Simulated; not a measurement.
The elements of this relaxed trial crystal are hidden behind letters.

```
lattice vectors (Å)
  -2.5431    2.5431    7.1036
   2.5431   -2.5431    7.1036
   2.5431    2.5431   -7.1036
fractional positions
X 0.3667 0.3667 0.0000
X 0.6333 0.6333 0.0000
Z 0.0000 0.0000 0.0000
Q 0.0000 0.5000 0.5000
Q 0.5000 0.0000 0.5000
Q 0.1670 0.1670 0.0000
Q 0.8330 0.8330 0.0000
```

Method: DFT PBE, scalar-relativistic, plane waves, PAW. The final run on the 7-atom cell used 420 eV, a Γ-centred 8×8×8 mesh, 0.10 eV smearing and no spin polarisation.

* Space group: I4/mmm (No. 139)
* Conventional cell: a = 5.086 Å, c = 14.207 Å
* Volume per atom: 26.25 Å³
* Density: 4.30 g/cm³
* Formation energy: −0.49 eV/atom
* Gap on the 8×8×8 mesh of the 7-atom cell: 0 eV (a metal)

Energies are uncorrected and count from the elements' standard states at the same level.

**Question.** X is a p-block element of period 4, Z is a d-block element of period 6 and Q is a p-block element of period 3. Which elements are they?

**Answer.** X = Ga, Z = Pt, Q = Cl, so the formula is Ga2PtCl4. Density times volume gives a mean mass of 4.30 × 26.25/1.6605 = 68.0 u per atom, and this set has 68.0 u. Ga has 1 Cl at 2.84 Å and 4 Cl at 3.17 Å; Pt has 2 Cl at 2.37 Å and 4 Cl at 2.54 Å; Cl on a site of symmetry mmm has 2 Pt at 2.54 Å and 4 Ga at 3.17 Å; 1 more site not described. Other sets within the hints have nearly the same mass, so mass alone doesn't settle it; this one was computed.

Weakly bound directions are ill-defined at this level, which has no dispersion term. Spin–orbit coupling, which can matter for Pt, is left out. Symmetry constrained the relaxation, so the result can be a saddle point. Another cell of the same search, in P4/mmm, lies 125 meV/atom lower, so this cell isn't the stable form at this level.

Wall time of the runs with 7 atoms in the input, where recorded: PBE single point (2 runs), 13 s each; PBE cell relaxation (3 runs), 18 to 32 s each. They ran on one thread of AMD EPYC 9R45 (Zen 5). Launch command: `dft run input.yaml --threads 1 --pin off --max-ram 2560MiB --backend cpu --events-out ev --progress --plain --runs-dir out`. This isn't a like-for-like benchmark. The hosts were shared with other jobs. The program was a development build.
